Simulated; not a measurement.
The calculation used DFT PBE, scalar-relativistic, plane waves, PAW. Cutoff 420 eV, Γ-centred meshes of about 0.25 Å⁻¹ or finer for metals and 0.3 Å⁻¹ for insulators (2π included), Gaussian smearing. No spin polarisation.

These are static total energies at zero pressure.

Two relaxed structures of AlN2F:

1.

```cif
data_structure
_symmetry_space_group_name_H-M 'Cc'
_symmetry_Int_Tables_number 9
_cell_length_a 6.8696
_cell_length_b 5.3493
_cell_length_c 5.3299
_cell_angle_alpha 90.000
_cell_angle_beta 109.601
_cell_angle_gamma 90.000
_cell_volume 184.51
loop_
_atom_site_label
_atom_site_type_symbol
_atom_site_symmetry_multiplicity
_atom_site_Wyckoff_symbol
_atom_site_fract_x
_atom_site_fract_y
_atom_site_fract_z
_atom_site_occupancy
Al1 Al 4 a 0.01897 0.26989 0.82340 1
N1 N 4 a 0.73011 0.34630 0.64476 1
N2 N 4 a 0.56829 0.46937 0.62334 1
F1 F 4 a 0.06142 0.43548 0.54485 1
```

2.

```cif
data_structure
_symmetry_space_group_name_H-M 'Pmmm'
_symmetry_Int_Tables_number 47
_cell_length_a 3.0949
_cell_length_b 3.7593
_cell_length_c 3.8058
_cell_angle_alpha 90.000
_cell_angle_beta 90.000
_cell_angle_gamma 90.000
_cell_volume 44.28
loop_
_atom_site_label
_atom_site_type_symbol
_atom_site_symmetry_multiplicity
_atom_site_Wyckoff_symbol
_atom_site_fract_x
_atom_site_fract_y
_atom_site_fract_z
_atom_site_occupancy
Al1 Al 1 a 0.00000 0.00000 0.00000 1
N1 N 2 s 0.50000 0.00000 0.66360 1
F1 F 1 e 0.00000 0.50000 0.00000 1
```

Problem. Which form is favoured at zero pressure, and by what margin per atom?

Solution. Cell 2 is lower, by 285 meV/atom. Cell 1 has space group Cc (No. 9), 11.5 Å³/atom and a gap of 0.54 eV on its mesh; cell 2 has space group Pmmm (No. 47), 11.1 Å³/atom and no gap. Cell 1 and cell 2 both hold N–N pairs. The denser one is the lower, and pressure would at first widen the difference. In cell 1, Al is surrounded by 2 F at 1.83–1.93 Å and 4 N at 1.93–2.02 Å; N on its first site has 1 N at 1.26 Å and 2 Al at 1.93–1.94 Å; F is surrounded by 2 Al at 1.83–1.93 Å; 1 more site not described. In cell 2, around Al lie 2 F at 1.88 Å and 4 N at 2.01 Å; N has 1 N at 1.25 Å and 2 Al at 2.01 Å; F has 2 Al at 1.88 Å. Both come from trial cells of a structure search, whose lowest cell (Imma, 10.1 Å³/atom) lies 50 meV/atom below the lower of the two.

Kohn–Sham gaps at this level usually fall short of measured ones. Trial moments fell under 0.15 μB along the way in Pmmm; another start might hold them. With atoms moved at random, cell 2 came back. Cell 1 had no clear such test and can be a saddle point. Some candidate types were left out of the draw beforehand, so a known form may be missing.

Wall times, where recorded: PBE single point (2 runs, 4 atoms), 7.1 to 7.2 s each; PBE cell relaxation (3 runs, 4 to 8 atoms), 53 s to 6 min each. They ran on one thread of Arm Neoverse V2. Launch command: `dft run input.yaml --threads 1 --pin off --max-ram 2560MiB --backend cpu --events-out ev --progress --plain --runs-dir out`. Each time covers all that its run computed. The hosts were shared with other jobs. The program was a development build.
